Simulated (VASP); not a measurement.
Input of a VASP 6.6.1 run:

INCAR

```
PREC = Accurate
ENCUT = 400
EDIFF = 1E-7
ISMEAR = 0
SIGMA = 0.01
LREAL = False
LASPH = True
NELM = 60
ALGO = Fast
ISIF = 2
LWAVE = False
LCHARG = False
GGA = PE
IVDW = 12
IBRION = 2
NSW = 120
EDIFFG = -0.03
ISYM = 0
```

KPOINTS

```
Automatic mesh
0
Gamma
  1 1 1
```

File POSCAR:

```
F
1.0
   11.8512268750      0.0000000000      0.0000000000
    0.0000000000     12.3512268750      0.0000000000
    0.0000000000      0.0000000000     12.8512268750
F
2
Selective dynamics
Direct
    0.5128225171      0.5587482883      0.4912183262  F F F
    0.4871774829      0.4493480734      0.5087816738  T T T
```

Potentials or basis: VASP PAW PBE potentials, release 64 (F).

The run is started by

```bash
$ cat potpaw_PBE.64/F/POTCAR > POTCAR
$ mpirun -np 1 vasp_gam > vasp.out
```

(1) Predict the energy gained by relaxing.

(2) What does it give for the gap between the frontier levels?

(3) Predict the dispersion energy per atom.

Results:

(1) 3.7 meV/atom.

(2) 3.44 eV.

(3) -0.002 eV.

Time and hardware: the PBE+D3(BJ) relaxation behind this (2 atoms in its input) took 2.9 min (wall time) on one MPI rank of Intel Xeon 6975P-C (Granite Rapids). The host was shared with other jobs.
